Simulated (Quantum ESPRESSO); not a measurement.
# GaAs (F-43m): modes at Γ and the response to a field, part 3 of 4

Which modes does GaAs (F-43m) have at the zone centre?

Quantum ESPRESSO 7.5; DFT LDA, scalar-relativistic, plane waves, GBRV ultrasoft pseudopotentials.

So far. Step 7 (Zone-centre analysis): The rule moves no optical mode by more than 0.2 cm⁻¹. Step 8 (The LO-TO splitting (1 0 0)): The field moves one mode, from 270 to 281 cm⁻¹; the others stay.

### Step 10. Linear response at Γ, volume × 0.94

Bonds stiffen under compression, so frequencies follow the volume; the atoms are not relaxed anew.

It starts from a fresh copy of the ground state of step 9.

The input, ph.in:

```
phonons
 &inputph
    prefix='x',
    outdir='./tmp',
    fildyn='s.dyn',
    tr2_ph=1.0d-18,
    epsil=.true.,
 /
0.000000000000 0.000000000000 0.000000000000
```

Launch:

```
OMP_NUM_THREADS=1 mpirun -n 4 ph.x -nk 4 -in ph.in > ph.out
```

The program printed:

```text
[banners, grids, parts of the stress and lines that vanish by symmetry left out]
[banner, memory and clock lines left out]
Program PHONON v.7.5

     ./tmp/x.save/

     IMPORTANT: XC functional enforced from input :
     Exchange-correlation= PZ
                           (   1   1   0   0   0   0   0)
     Any further DFT definition will be discarded
     Please, verify this is what you really want

     G-vector sticks info

     Reading collected, re-writing distributed wavefunctions in ./tmp/

     Number and degeneracy of irreps per q-point
       N         xq(1)         xq(2)         xq(3)   N irreps
       1   0.000000000   0.000000000   0.000000000       2
        3   3

     Calculation of q =    0.0000000   0.0000000   0.0000000

     phonons

     bravais-lattice index     =            2
     lattice parameter (alat)  =      10.3842  a.u.
     unit-cell volume          =     279.9396 (a.u.)^3
     number of atoms/cell      =            2
     number of atomic types    =            2
     kinetic-energy cut-off    =      50.0000  Ry
     charge density cut-off    =     400.0000  Ry
     convergence threshold     =      1.0E-18
     beta                      =       0.7000
     number of iterations used =            4
     Exchange-correlation= PZ
                           (   1   1   0   0   0   0   0)

     celldm(1)=   10.38424  celldm(2)=    0.00000  celldm(3)=    0.00000
     celldm(4)=    0.00000  celldm(5)=    0.00000  celldm(6)=    0.00000

     crystal axes: (cart. coord. in units of alat)
               a(1) = ( -0.5000  0.0000  0.5000 )
               a(2) = (  0.0000  0.5000  0.5000 )
               a(3) = ( -0.5000  0.5000  0.0000 )

     reciprocal axes: (cart. coord. in units 2 pi/alat)
               b(1) = ( -1.0000 -1.0000  1.0000 )
               b(2) = (  1.0000  1.0000  1.0000 )
               b(3) = ( -1.0000  1.0000 -1.0000 )

     Atoms inside the unit cell:

     Cartesian axes

     site n.  atom      mass           positions (alat units)
        1  Ga     69.7230   tau(    1) = (    0.00000    0.00000    0.00000  )
        2  As     74.9216   tau(    2) = (   -0.25000    0.25000    0.25000  )

     Computing dynamical matrix for
                    q = (   0.0000000   0.0000000   0.0000000 )

     25 Sym.Ops. (with q -> -q+G )

     G cutoff = 1092.5714  (  38013 G-vectors)     FFT grid: ( 48, 48, 48)
     G cutoff =  546.2857  (  13371 G-vectors)  smooth grid: ( 36, 36, 36)
     number of k points=    47
                       cart. coord. in units 2pi/alat
        k(    1) = (   0.0000000   0.0000000   0.0000000), wk =   0.0020000
        k(    2) = (  -0.1000000   0.1000000  -0.1000000), wk =   0.0160000
        k(    3) = (  -0.2000000   0.2000000  -0.2000000), wk =   0.0160000
        [... further k-points left out ...]

     PseudoPot. # 1 for Ga read from file:
     ./pseudo/Ga.upf
     Pseudo is Ultrasoft + core correction, Zval = 19.0
     Using radial grid of  871 points,  6 beta functions with:
                l(1) =   0
                l(2) =   0
                l(3) =   1
                l(4) =   1
                l(5) =   2
                l(6) =   2
     Q(r) pseudized with  8 coefficients,  rinner =    1.250   1.250   1.250
                                                       1.250   1.250

     PseudoPot. # 2 for As read from file:
     ./pseudo/As.upf
     Pseudo is Ultrasoft + core correction, Zval =  5.0
     Using radial grid of  875 points,  6 beta functions with:
                l(1) =   0
                l(2) =   0
                l(3) =   1
                l(4) =   1
                l(5) =   2
                l(6) =   2
     Q(r) pseudized with  8 coefficients,  rinner =    1.300   1.300   1.300
                                                       1.300   1.300

     Mode symmetry, T_d (-43m)  point group:

     Electric field:
     Dielectric constant
     Born effective charges as d Force / d E

     Atomic displacements:
     There are    2 irreducible representations

     Representation     1      3 modes -  To be done

     Representation     2      3 modes -  To be done

     Alpha used in Ewald sum =   2.8000

     Electric Fields Calculation

      iter #   1   av.it.:   8.6
      thresh= 1.000E-02 alpha_mix =  0.700 |ddv_scf|^2 =  5.621E-08

      iter #   2   av.it.:  20.3
      thresh= 2.371E-05 alpha_mix =  0.700 |ddv_scf|^2 =  2.018E-09

      iter #   3   av.it.:  19.8
      thresh= 4.492E-06 alpha_mix =  0.700 |ddv_scf|^2 =  3.677E-11

      iter #   4   av.it.:  21.2
      thresh= 6.064E-07 alpha_mix =  0.700 |ddv_scf|^2 =  4.384E-13

      iter #   5   av.it.:  20.4
      thresh= 6.621E-08 alpha_mix =  0.700 |ddv_scf|^2 =  5.583E-16

      iter #   6   av.it.:  21.8
      thresh= 2.363E-09 alpha_mix =  0.700 |ddv_scf|^2 =  1.146E-17

      iter #   7   av.it.:  21.7
      thresh= 3.386E-10 alpha_mix =  0.700 |ddv_scf|^2 =  2.018E-19

     End of electric fields calculation

          Dielectric constant in cartesian axis

          (      14.201333533      -0.000000000       0.000000000 )
          (      -0.000000000      14.201333533       0.000000000 )
          (       0.000000000       0.000000000      14.201333533 )

          Effective charges (d Force / dE) in cartesian axis without acoustic sum rule applied (asr)

           atom    1  Ga    Mean Z*:        1.94151
      Ex  (        1.94151       -0.00000       -0.00000 )
      Ey  (       -0.00000        1.94151        0.00000 )
      Ez  (       -0.00000       -0.00000        1.94151 )
           atom    2  As    Mean Z*:       -2.02442
      Ex  (       -2.02442        0.00000        0.00000 )
      Ey  (        0.00000       -2.02442        0.00000 )
      Ez  (        0.00000        0.00000       -2.02442 )

          Effective charges Sum: Mean:       -0.08291
             -0.08291       -0.00000       -0.00000
             -0.00000       -0.08291       -0.00000
             -0.00000        0.00000       -0.08291

          Effective charges (d Force / dE) in cartesian axis with asr applied:
           atom    1  Ga    Mean Z*:        1.98296
      E*x (        1.98296       -0.00000       -0.00000 )
      E*y (       -0.00000        1.98296        0.00000 )
      E*z (       -0.00000       -0.00000        1.98296 )
           atom    2  As    Mean Z*:       -1.98296
      E*x (       -1.98296        0.00000        0.00000 )
      E*y (        0.00000       -1.98296       -0.00000 )
      E*z (        0.00000        0.00000       -1.98296 )

     Representation #   1 modes #   1   2   3

     Self-consistent Calculation

      iter #   1   av.it.:   7.6
      thresh= 1.000E-02 alpha_mix =  0.700 |ddv_scf|^2 =  2.670E-08

      iter #   2   av.it.:  21.0
      thresh= 1.634E-05 alpha_mix =  0.700 |ddv_scf|^2 =  1.422E-09

      iter #   3   av.it.:  20.1
      thresh= 3.771E-06 alpha_mix =  0.700 |ddv_scf|^2 =  3.681E-11

      iter #   4   av.it.:  20.2
      thresh= 6.067E-07 alpha_mix =  0.700 |ddv_scf|^2 =  4.801E-13

      iter #   5   av.it.:  21.7
      thresh= 6.929E-08 alpha_mix =  0.700 |ddv_scf|^2 =  3.004E-15

      iter #   6   av.it.:  21.5
      thresh= 5.481E-09 alpha_mix =  0.700 |ddv_scf|^2 =  1.018E-16

      iter #   7   av.it.:  21.4
      thresh= 1.009E-09 alpha_mix =  0.700 |ddv_scf|^2 =  4.796E-18

[...]
End of self-consistent calculation

     Convergence has been achieved

     Representation #   2 modes #   4   5   6

     Self-consistent Calculation

[...]
iter #   3   av.it.:  21.8
      thresh= 3.235E-05 alpha_mix =  0.700 |ddv_scf|^2 =  2.261E-09

      iter #   4   av.it.:  22.1
      thresh= 4.755E-06 alpha_mix =  0.700 |ddv_scf|^2 =  6.255E-12

      iter #   5   av.it.:  21.3
      thresh= 2.501E-07 alpha_mix =  0.700 |ddv_scf|^2 =  1.626E-13

      iter #   6   av.it.:  21.2
      thresh= 4.032E-08 alpha_mix =  0.700 |ddv_scf|^2 =  7.557E-15

      iter #   7   av.it.:  21.7
      thresh= 8.693E-09 alpha_mix =  0.700 |ddv_scf|^2 =  2.545E-16

      iter #   8   av.it.:  21.7
      thresh= 1.595E-09 alpha_mix =  0.700 |ddv_scf|^2 =  2.121E-18

      iter #   9   av.it.:  22.6
      thresh= 1.456E-10 alpha_mix =  0.700 |ddv_scf|^2 =  1.916E-20

     End of self-consistent calculation

     Convergence has been achieved

     Number of q in the star =    1
     List of q in the star:
          1   0.000000000   0.000000000   0.000000000

          Dielectric constant in cartesian axis

          (      14.201333533      -0.000000000       0.000000000 )
          (      -0.000000000      14.201333533       0.000000000 )
          (       0.000000000       0.000000000      14.201333533 )

          Effective charges (d Force / dE) in cartesian axis without acoustic sum rule applied (asr)

           atom    1  Ga    Mean Z*:        1.94151
      Ex  (        1.94151       -0.00000       -0.00000 )
      Ey  (       -0.00000        1.94151        0.00000 )
      Ez  (       -0.00000       -0.00000        1.94151 )
           atom    2  As    Mean Z*:       -2.02442
      Ex  (       -2.02442        0.00000        0.00000 )
      Ey  (        0.00000       -2.02442        0.00000 )
      Ez  (        0.00000        0.00000       -2.02442 )

          Effective charges Sum: Mean:       -0.08291
             -0.08291       -0.00000       -0.00000
             -0.00000       -0.08291       -0.00000
             -0.00000        0.00000       -0.08291

          Effective charges (d Force / dE) in cartesian axis with asr applied:
           atom    1  Ga    Mean Z*:        1.98296
      E*x (        1.98296       -0.00000       -0.00000 )
      E*y (       -0.00000        1.98296        0.00000 )
      E*z (       -0.00000       -0.00000        1.98296 )
           atom    2  As    Mean Z*:       -1.98296
      E*x (       -1.98296        0.00000        0.00000 )
      E*y (        0.00000       -1.98296       -0.00000 )
      E*z (        0.00000        0.00000       -1.98296 )

     Diagonalizing the dynamical matrix

     q = (    0.000000000   0.000000000   0.000000000 )

 **************************************************************************
     freq (    1) =      -0.250696 [THz] =      -8.362334 [cm-1]
     freq (    2) =      -0.250696 [THz] =      -8.362334 [cm-1]
     freq (    3) =      -0.250696 [THz] =      -8.362334 [cm-1]
     freq (    4) =       8.723705 [THz] =     290.991488 [cm-1]
     freq (    5) =       8.723705 [THz] =     290.991488 [cm-1]
     freq (    6) =       8.723705 [THz] =     290.991488 [cm-1]
 **************************************************************************

     Mode symmetry, T_d (-43m)  point group:

     freq (   1-   3) =         -8.4  [cm-1]   --> T_2  G_15 P_4   I+R
     freq (   4-   6) =        291.0  [cm-1]   --> T_2  G_15 P_4   I+R
```

Wall time 3.6 min (4 MPI ranks of Arm Neoverse V2, shared host); 14 min of CPU time.

Numbers from this step:

* miss of the charge sum rule: 0.08291 e
* largest acoustic frequency at the zone centre before the sum rule: -8.36 cm⁻¹
* highest optical zone-centre mode (no LO-TO term): 291.0 cm⁻¹
* lowest optical zone-centre mode: 291.0 cm⁻¹
* mean high-frequency dielectric constant: 14.20
* largest Born charge in size (third of the trace): 2.024 e

Born charge (rows field, columns displacement), before the sum rule (e), principal values of the symmetric part by kind of site:

| atom | atoms with these values | low | middle | high | mean |
| --- | --- | --- | --- | --- | --- |
| Ga1 | 1 | 1.94 | 1.94 | 1.94 | 1.94 |
| As2 | 1 | -2.02 | -2.02 | -2.02 | -2.02 |

In full for Ga1:

```
1.94 0.00 0.00
0.00 1.94 0.00
0.00 0.00 1.94
```

High-frequency dielectric tensor:

```
14.20  0.00  0.00
 0.00 14.20  0.00
 0.00  0.00 14.20
```

The highest optical mode without the LO-TO term lies at 291.0 cm⁻¹.

### Step 11. Ground state, volume × 0.97

The input, scf.in:

```
 &control
    calculation='scf',
    prefix='x',
    outdir='./tmp',
    pseudo_dir='./pseudo',
    tprnfor=.true.,
    tstress=.true.,
 /
 &system
    ibrav=2,
    celldm(1)=10.49355743,
    nat=2,
    ntyp=2,
    ecutwfc=50.0,
    ecutrho=400.0,
    occupations='fixed',
    nbnd=14,
 /
 &electrons
    conv_thr=1.0d-12,
    mixing_beta=0.7,
    electron_maxstep=100,
 /
ATOMIC_SPECIES
 Ga     69.7230  Ga.upf
 As     74.9216  As.upf
ATOMIC_POSITIONS crystal
 Ga     0.000000000   0.000000000   0.000000000
 As     0.250000000   0.250000000   0.250000000
K_POINTS automatic
 10 10 10 0 0 0
```

Launch:

```
OMP_NUM_THREADS=1 mpirun -n 4 pw.x -nk 4 -in scf.in > scf.out
```

The program printed:

```text
[banners, grids, parts of the stress and lines that vanish by symmetry left out]
[banner, memory and clock lines left out]
Program PWSCF v.7.5

[...]
kinetic-energy cutoff     =      50.0000  Ry
     charge density cutoff     =     400.0000  Ry
     scf convergence threshold =      1.0E-12
[...]
Exchange-correlation= SLA  PZ   NOGX NOGC
                           (   1   1   0   0   0   0   0)
[...]
24 Sym. Ops. (no inversion) found
[...]
number of k points=    47
[...]
End of self-consistent calculation
[...]
highest occupied, lowest unoccupied level (ev):     7.6776    8.3776
!    total energy              =    -454.82643050 Ry
[...]
convergence has been achieved in  19 iterations
[...]
atom    1 type  1   force =     0.00000000    0.00000000    0.00000000
     atom    2 type  2   force =     0.00000000    0.00000000   -0.00000000
     Total force =     0.000000     Total SCF correction =     0.000000
[...]
total   stress  (Ry/bohr**3)                   (kbar)     P=       24.11
[...]
XML data file, charge density, pseudopotentials, collected wavefunctions
```

Wall time 12 s (4 MPI ranks); 48 s of CPU time.

This step gave:

```
volume per atom   : 21.40 Å³
pressure          : 2.411 GPa
gap on the k-mesh : 0.7000 eV
```

### Step 12. Linear response at Γ, volume × 0.97

It starts from a fresh copy of the ground state of step 11.

ph.in is that of step 10.

Launch:

```
OMP_NUM_THREADS=1 mpirun -n 4 ph.x -nk 4 -in ph.in > ph.out
```

The program printed:

```text
[banners, grids, parts of the stress and lines that vanish by symmetry left out]
[banner, memory and clock lines left out]
Program PHONON v.7.5

[...]
Exchange-correlation= PZ
                           (   1   1   0   0   0   0   0)
[...]
kinetic-energy cut-off    =      50.0000  Ry
     charge density cut-off    =     400.0000  Ry
     convergence threshold     =      1.0E-18
[...]
Exchange-correlation= PZ
                           (   1   1   0   0   0   0   0)
[...]
q = (   0.0000000   0.0000000   0.0000000 )
     25 Sym.Ops. (with q -> -q+G )
     G cutoff = 1115.6957  (  39189 G-vectors)     FFT grid: ( 48, 48, 48)
     G cutoff =  557.8478  (  13803 G-vectors)  smooth grid: ( 36, 36, 36)
     number of k points=    47
[...]
Mode symmetry, T_d (-43m)  point group:
[...]
Dielectric constant
[...]
End of electric fields calculation
          Dielectric constant in cartesian axis
[...]
Ey  (        0.00000        2.00216       -0.00000 )
      Ez  (        0.00000       -0.00000        2.00216 )
           atom    2  As    Mean Z*:       -2.10019
      Ex  (       -2.10019       -0.00000       -0.00000 )
      Ey  (       -0.00000       -2.10019       -0.00000 )
      Ez  (        0.00000       -0.00000       -2.10019 )
          Effective charges Sum: Mean:       -0.09803
[...]
Effective charges (d Force / dE) in cartesian axis with asr applied:
           atom    1  Ga    Mean Z*:        2.05117
[...]
atom    2  As    Mean Z*:       -2.05117
[...]
q = (    0.000000000   0.000000000   0.000000000 )
[...]
freq (    1) =      -0.221953 [THz] =      -7.403549 [cm-1]
     freq (    2) =      -0.221953 [THz] =      -7.403549 [cm-1]
     freq (    3) =      -0.221953 [THz] =      -7.403549 [cm-1]
     freq (    4) =       8.398383 [THz] =     280.139903 [cm-1]
     freq (    5) =       8.398383 [THz] =     280.139903 [cm-1]
     freq (    6) =       8.398383 [THz] =     280.139903 [cm-1]
[...]
Mode symmetry, T_d (-43m)  point group:
     freq (   1-   3) =         -7.4  [cm-1]   --> T_2  G_15 P_4   I+R
     freq (   4-   6) =        280.1  [cm-1]   --> T_2  G_15 P_4   I+R
```

Elapsed: 3.6 min, on 4 MPI ranks.

Numbers from this step:

```yaml
miss_of_the_charge_sum_rule: 0.09803 e
largest_acoustic_frequency_at_the_zone_centre_before_the_sum_rule: -7.4 cm⁻¹
highest_optical_zone_centre_mode_no_lo_to_term: 280.1 cm⁻¹
lowest_optical_zone_centre_mode: 280.1 cm⁻¹
mean_high_frequency_dielectric_constant: 16.39
largest_born_charge_in_size_third_of_the_trace: 2.100 e
```

Born charge (rows field, columns displacement), before the sum rule (e), principal values of the symmetric part by kind of site:

| atom | atoms with these values | low | middle | high | mean |
| --- | --- | --- | --- | --- | --- |
| Ga1 | 1 | 2.00 | 2.00 | 2.00 | 2.00 |
| As2 | 1 | -2.10 | -2.10 | -2.10 | -2.10 |

In full for As2:

```
-2.10  0.00  0.00
 0.00 -2.10  0.00
 0.00  0.00 -2.10
```

The highest optical mode without the LO-TO term lies at 280.1 cm⁻¹, -10.9 from the run before.

### Step 13. Ground state, volume × 1.03

Changes to scf.in since step 11:

```diff
@@ -10,3 +10,3 @@
     ibrav=2,
-    celldm(1)=10.49355743,
+    celldm(1)=10.70560562,
     nat=2,
```

Launch:

```
OMP_NUM_THREADS=1 mpirun -n 4 pw.x -nk 4 -in scf.in > scf.out
```

The program printed:

```text
[banners, grids, parts of the stress and lines that vanish by symmetry left out]
[banner, memory and clock lines left out]
Program PWSCF v.7.5

[...]
kinetic-energy cutoff     =      50.0000  Ry
     charge density cutoff     =     400.0000  Ry
     scf convergence threshold =      1.0E-12
[...]
Exchange-correlation= SLA  PZ   NOGX NOGC
                           (   1   1   0   0   0   0   0)
[...]
24 Sym. Ops. (no inversion) found
[...]
number of k points=    47
[...]
End of self-consistent calculation
[...]
highest occupied, lowest unoccupied level (ev):     6.8955    7.1398
!    total energy              =    -454.82669426 Ry
[...]
convergence has been achieved in  17 iterations
[...]
atom    1 type  1   force =     0.00000000    0.00000000   -0.00000000
     atom    2 type  2   force =     0.00000000    0.00000000    0.00000000
     Total force =     0.000000     Total SCF correction =     0.000000
[...]
total   stress  (Ry/bohr**3)                   (kbar)     P=      -20.91
[...]
XML data file, charge density, pseudopotentials, collected wavefunctions
```

The job ended after 12 s (4 MPI ranks).

Numbers from this step:

| Item | Value |
| --- | --- |
| volume per atom | 22.73 Å³ |
| pressure | -2.091 GPa |
| gap on the k-mesh | 0.2443 eV |

### Step 14. Linear response at Γ, volume × 1.03

It starts from a fresh copy of the ground state of step 13.

ph.in is that of step 12.

Launch:

```
OMP_NUM_THREADS=1 mpirun -n 4 ph.x -nk 4 -in ph.in > ph.out
```

The program printed:

```text
[banners, grids, parts of the stress and lines that vanish by symmetry left out]
[banner, memory and clock lines left out]
Program PHONON v.7.5

[...]
Exchange-correlation= PZ
                           (   1   1   0   0   0   0   0)
[...]
kinetic-energy cut-off    =      50.0000  Ry
     charge density cut-off    =     400.0000  Ry
     convergence threshold     =      1.0E-18
[...]
Exchange-correlation= PZ
                           (   1   1   0   0   0   0   0)
[...]
q = (   0.0000000   0.0000000   0.0000000 )
     25 Sym.Ops. (with q -> -q+G )
     G cutoff = 1161.2420  (  41391 G-vectors)     FFT grid: ( 50, 50, 50)
     G cutoff =  580.6210  (  14649 G-vectors)  smooth grid: ( 36, 36, 36)
     number of k points=    47
[...]
Mode symmetry, T_d (-43m)  point group:
[...]
Dielectric constant
[...]
End of electric fields calculation
          Dielectric constant in cartesian axis
[...]
Ey  (       -0.00000        2.18948       -0.00000 )
      Ez  (       -0.00000        0.00000        2.18948 )
           atom    2  As    Mean Z*:       -2.37737
      Ex  (       -2.37737       -0.00000        0.00000 )
      Ey  (        0.00000       -2.37737       -0.00000 )
      Ez  (        0.00000       -0.00000       -2.37737 )
          Effective charges Sum: Mean:       -0.18789
[...]
Effective charges (d Force / dE) in cartesian axis with asr applied:
           atom    1  Ga    Mean Z*:        2.28342
[...]
atom    2  As    Mean Z*:       -2.28342
[...]
q = (    0.000000000   0.000000000   0.000000000 )
[...]
freq (    1) =      -0.172851 [THz] =      -5.765697 [cm-1]
     freq (    2) =      -0.172851 [THz] =      -5.765697 [cm-1]
     freq (    3) =      -0.172851 [THz] =      -5.765697 [cm-1]
     freq (    4) =       7.802874 [THz] =     260.275870 [cm-1]
     freq (    5) =       7.802874 [THz] =     260.275870 [cm-1]
     freq (    6) =       7.802874 [THz] =     260.275870 [cm-1]
[...]
Mode symmetry, T_d (-43m)  point group:
     freq (   1-   3) =         -5.8  [cm-1]   --> T_2  G_15 P_4   I+R
     freq (   4-   6) =        260.3  [cm-1]   --> T_2  G_15 P_4   I+R
```

Run time: 3.9 min. Hardware: 4 MPI ranks; 15 min of CPU time.

Numbers from this step:

* miss of the charge sum rule: 0.1879 e
* largest acoustic frequency at the zone centre before the sum rule: -5.77 cm⁻¹
* highest optical zone-centre mode (no LO-TO term): 260.3 cm⁻¹
* lowest optical zone-centre mode: 260.3 cm⁻¹
* mean high-frequency dielectric constant: 74.52
* largest Born charge in size (third of the trace): 2.377 e

Born charge (rows field, columns displacement), before the sum rule (e), principal values of the symmetric part by kind of site:

| atom | atoms with these values | low | middle | high | mean |
| --- | --- | --- | --- | --- | --- |
| Ga1 | 1 | 2.19 | 2.19 | 2.19 | 2.19 |
| As2 | 1 | -2.38 | -2.38 | -2.38 | -2.38 |

In full for As2:

```
-2.38  0.00  0.00
 0.00 -2.38  0.00
 0.00  0.00 -2.38
```

The highest optical mode without the LO-TO term lies at 260.3 cm⁻¹, -19.9 from the run before.

(Continued in part 4 of 4.)

[Host names and launcher messages were left out of these logs when they were recorded.]

[Logs are printed without paths, hosts, clocks, repeated set-up lines and the standing remarks that a program may print on its own settings, such as how far it seeks lower states.]

[Hosts, paths, dates, database ids (printed as entryN), source tags and the programs' standing remarks are cut or masked in the printed files.]
